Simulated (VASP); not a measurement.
# Si: relaxation by Newton steps on RPA forces

Si, C2/m (no. 12), 2 atoms in the cell. PBE, RPA forces; PAW potentials Si_GW (PBE set).

DAMP_NEWTON: 0.8.

## Input

INCAR:
```
ALGO     = RPAR           # electronic algorithm
DAMP_NEWTON= 0.8          
EDIFF    = 1E-8           # SCF threshold, eV
ENCUT    = 250            # plane-wave cutoff, eV
GGA      = PE             # functional
ISIF     = 0              # what is computed and relaxed
ISMEAR   = 0              # smearing method
LASPH    = T              # aspherical terms in the spheres
LCHARG   = F              # write CHGCAR
LFOCKSTD = T            
LREAL    = F              # projectors in reciprocal space
LRPAFORCE= T            
LWAVE    = F              # write WAVECAR
MAXMEM   = 3500         
NOMEGA   = 8              # frequency points
PREC     = Accurate       # precision mode
PRECFOCK = Normal       
SIGMA    = 0.05           # smearing width, eV
```

KPOINTS:
```
k-points
0
Gamma
  2 2 2
```

POSCAR.step1:
```
Si
1.0
    0.0000000000      2.7218511865      2.7218511865
    2.7218511865      0.0000000000      2.7218511865
    2.7218511865      2.7218511865      0.0000000000
Si
2
Direct
    0.4862000000      0.5376000000      0.4665300000
    0.7340580000      0.7975220000      0.7264510000
```

Commands (each step's output is kept before the next begins):
```
cat potpaw_PBE.64/Si_GW/POTCAR > POTCAR
cp POSCAR.step1 POSCAR
mpirun -np 4 vasp_std > vasp.out
cp CONTCAR POSCAR
rm WAVECAR CHG
mpirun -np 4 vasp_std > vasp.out
cp CONTCAR POSCAR
rm WAVECAR CHG
mpirun -np 4 vasp_std > vasp.out
cp CONTCAR POSCAR
rm WAVECAR CHG
mpirun -np 4 vasp_std > vasp.out
```

## Result

Largest RPA force by step (eV/Å):

| Step | Force |
|---|---|
| 1 | 1.02 |
| 2 | 0.71 |
| 3 | 0.162 |
| 4 | 0.018 |

VASP 6.6.1 took 357 s on 4 cores (AMD EPYC 7R13 (Zen 3)), a shared host.
